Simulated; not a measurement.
Level of theory: DFT PBE, scalar-relativistic, plane waves, PAW. Settings: cutoff 420 eV, Γ-centred meshes spaced at most about 0.3 Å⁻¹, and about 0.25 Å⁻¹ or finer for metals (2π included), Gaussian smearing. No spin polarisation.

These are static total energies at zero pressure.

Question: Which of these relaxed structures of GaB2As3 is the lowest in energy?
1.

```
Ga B As
1.0
     3.60727    0.00000    0.00000
    -1.80364    3.12399    0.00000
     0.00000    0.00000    9.00564
Ga B As
1 2 3
Direct
  0.33333 0.66667 0.66366
  0.00000 0.00000 0.01213
  0.66667 0.33333 0.31694
  0.00000 0.00000 0.78154
  0.33333 0.66667 0.39038
  0.66667 0.33333 0.08535
```

2.

```
Ga B As
1.0
     5.95169    0.00000    0.00000
    -2.97585    5.15432    0.00000
     0.00000    0.00000    3.12404
Ga B As
1 2 3
Direct
  0.00000 0.00000 0.00000
  0.66667 0.33333 0.00000
  0.33333 0.66667 0.00000
  0.50000 0.00000 0.50000
  0.50000 0.50000 0.50000
  0.00000 0.50000 0.50000
```

Answer: 1. The other, cell 2, lies 0.75 eV/atom higher. Forms: cell 1 P3m1; cell 2 P6/mmm. Both come from invented guesses. The lowest form computed isn't among them: it has Ga and B ordered on wurtzite sites, space group Cmc2_1 (No. 36), 16.6 Å³/atom and lies 98 meV/atom below the best shown. Even the lowest of the cells shown lies +0.06 eV/atom against the elements.

Cells relaxed within their symmetry can be saddle points. Some candidate types were left out of the draw beforehand, so a known form may be missing.
